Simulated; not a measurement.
**YSb: the effect of strain**

Crystal: YSb.

```
CELL_PARAMETERS angstrom
3.76429 0.00000 0.00000
0.00000 3.76429 0.00000
0.00000 0.00000 3.80231
ATOMIC_POSITIONS crystal
Y 0.50000 0.50000 0.50000
Sb 0.00000 0.00000 0.00000
```

The cell was built by a generator and needn't be a form met in nature.

The cell isn't the ideal one: strained by -1 %.

Alike in all runs:

| Property | Result |
| --- | --- |
| Program | unnamed code |
| Task | single point |
| Functional | PBE |
| Potentials or basis | built-in PAW |
| Cutoff | 420 eV (not typed: the program's choice for these potentials) |
| k mesh | 7 × 7 × 7 |
| Occupations | fermi-dirac, width 0.05 eV |
| Spin | no spin polarisation |

| strain | pressure (GPa) |
| --- | --- |
| -0.01 | 1.4 |
| 0.01 | -1.1 |
| 0.02 | ? |

**Question.** What does the run with strain 0.02 give?

**Answer.** Pressure -2.2 GPa.

Run times: 3 timed runs behind this (PBE single point; inputs of 2 atoms) needed 1.2 to 1.6 s of wall time each, on 2 threads of Arm Neoverse V1. The hosts were shared, and the program was a development build.
